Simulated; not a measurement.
All numbers below come from DFT PBE, scalar-relativistic, plane waves, PAW. Each cell gets a short relaxation within its symmetry: 420 eV, a coarse mesh through Γ, smearing of 0.2 eV, at most 16 steps to 0.08 eV/Å and 0.8 GPa. No spin polarisation. Energies are free energies per atom, good to about 0.1 eV/atom between metallic cells, end volumes are rough, and groups of ends are read at 0.1 Å.

Two unrelaxed guesses for SiB:

Cell 1.

```yaml
crystal:
  lattice:
    - [-1.81352, 1.81352, 1.74019]
    - [1.81352, -1.81352, 1.74019]
    - [1.81352, 1.81352, -1.74019]
  atoms:
    - { symbol: Si, position: [0.00000, 0.00000, 0.00000] }
    - { symbol: B, position: [0.50000, 0.50000, 0.00000] }
```

Cell 2.

```yaml
crystal:
  lattice:
    - [2.41487, 0.00000, 0.00000]
    - [-1.20744, 2.09134, 0.00000]
    - [0.00000, 0.00000, 5.39069]
  atoms:
    - { symbol: Si, position: [0.00000, 0.00000, 0.23547] }
    - { symbol: B, position: [0.00000, 0.00000, 0.70936] }
```

**Question.** Does the order of the two change on relaxation?

**Answer.** As given, cell 1 is lower by 0.22 eV/atom. Relaxed, cell 1 is lower by 0.52 eV/atom, so the order holds. Cell 1 goes from I4/mmm at 11.4 Å³/atom to Fm-3m at 10.1 Å³/atom and gains 0.82 eV/atom. Cell 2 goes from P6mm at 13.6 Å³/atom to P6/mmm at 11.3 Å³/atom and gains 0.51 eV/atom. The closest pair in cell 1 goes from Si–B at 1.74 Å to Si–B at 2.16 Å. The closest pair in cell 2 goes from B–B and Si–Si at 2.41 Å to Si–B at 2.10 Å. At the end: counting B atoms around Si (those within 1.25 times the shortest such distance or 1.15 times the sum of covalent radii), cell 1 has Si 6 and cell 2 has Si 2. Cell 2 holds Si–Si nets (shortest 2.49 Å); in cell 1 the shortest Si–Si distance is 3.05 Å. The lowest end among all the guesses of this search lies 0.22 eV/atom under the better of the two.

Of two of the runs behind this (PBE cell relaxation; inputs of 2 atoms), the shorter took 9 s of wall time and the longer 11 s, on one thread of Intel Xeon Platinum 8375C (Ice Lake). Launch command: `dft run input.yaml --threads 1 --pin off --max-ram 2560MiB --backend cpu --events-out ev --progress --plain --runs-dir out`. The hosts were shared with other jobs. The program was a development build.
